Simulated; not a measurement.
Start of a relaxation of YTaTe2I:

```cif
data_structure
_symmetry_space_group_name_H-M 'P 1'
_symmetry_Int_Tables_number 1
_cell_length_a 4.8067
_cell_length_b 4.8067
_cell_length_c 7.6736
_cell_angle_alpha 90.000
_cell_angle_beta 90.000
_cell_angle_gamma 120.000
_cell_volume 153.54
loop_
_atom_site_label
_atom_site_type_symbol
_atom_site_fract_x
_atom_site_fract_y
_atom_site_fract_z
_atom_site_occupancy
Y1 Y 0.33333 0.66667 0.99158 1
Ta1 Ta 0.00000 0.00000 0.37198 1
Te1 Te 0.66667 0.33333 0.24348 1
Te2 Te 0.00000 0.00000 0.75565 1
I1 I 0.66667 0.33333 0.63731 1
```

Theory: DFT PBE, scalar-relativistic, plane waves, PAW. Cutoff 420 eV, Gaussian smearing, Γ-centred meshes. Cell and atoms relax first on a coarse mesh, the cell is then made exact in the group found at 0.06 to 0.08 Å, and last on a converged mesh; the steps can't lower the symmetry of their start. No spin polarisation.

A guess keeps its type if space group and coordination stay and the shape of the cell changes little (axis ratios within about 15 %, angles within 6°); the volume may change.

Question: Does this structure survive the relaxation?

Answer: It doesn't keep its type. The symmetry stays P3m1 (No. 156). The volume per atom stays near 30.8 Å³. The shortest distance goes from 2.92 Å (Te–I) to 2.81 Å (Ta–Te). The ratio c/a of the conventional cell changes by a factor of 1.71. Counting neighbours within 15 % of an atom's shortest distance, the start has I 4, Ta 4, Te 7, Y 6 and the end I 3, Ta 6, Te 3/6, Y 6. In detail, at the end Y is surrounded by 3 Te at 2.94 Å and 3 Te at 3.18 Å; around Ta lie 3 Te at 2.81 Å and 3 I at 2.97 Å; Te on its first site has 3 Ta at 2.81 Å, 3 Y at 3.18 Å and 1 I at 3.43 Å; I is surrounded by 3 Ta at 2.97 Å and 1 Te at 3.43 Å; 1 more site not described.

```cif
data_structure
_symmetry_space_group_name_H-M 'P3m1'
_symmetry_Int_Tables_number 156
_cell_length_a 4.0260
_cell_length_b 4.0260
_cell_length_c 10.9756
_cell_angle_alpha 90.000
_cell_angle_beta 90.000
_cell_angle_gamma 120.000
_cell_volume 154.07
loop_
_atom_site_label
_atom_site_type_symbol
_atom_site_symmetry_multiplicity
_atom_site_Wyckoff_symbol
_atom_site_fract_x
_atom_site_fract_y
_atom_site_fract_z
_atom_site_occupancy
Y1 Y 1 b 0.33333 0.66667 0.02313 1
Ta1 Ta 1 a 0.00000 0.00000 0.36451 1
Te1 Te 1 c 0.66667 0.33333 0.22059 1
Te2 Te 1 a 0.00000 0.00000 0.85859 1
I1 I 1 c 0.66667 0.33333 0.53319 1
```

The last run used a 12×12×4 mesh (in the run's order of axes) for its 5-atom cell and Gaussian smearing of 0.10 eV. No dispersion correction is applied, so the spacing and binding between layers, chains or molecules are poorly described. Spin–orbit coupling, which can matter for I, Ta and Te, is left out. The cell is a metal run without spin; a magnetic state may lie lower. A structure relaxed within its symmetry needn't be a true minimum. Another cell of the same search, in Cmcm, lies 74 meV/atom lower, so this cell isn't the stable form at this level.

In counts of neighbours, a slash parts the counts of unlike sites.

Run times: 4 of the runs behind this (inputs of 5 to 10 atoms; 1 unconverged or failed) lasted 48 s to 12 min of wall time each, on one thread of Arm Neoverse V1. Launch command: `dft run input.yaml --threads 1 --pin off --max-ram 2560MiB --backend cpu --events-out ev --progress --plain --runs-dir out`. The hosts were shared with other jobs. The program was a development build.
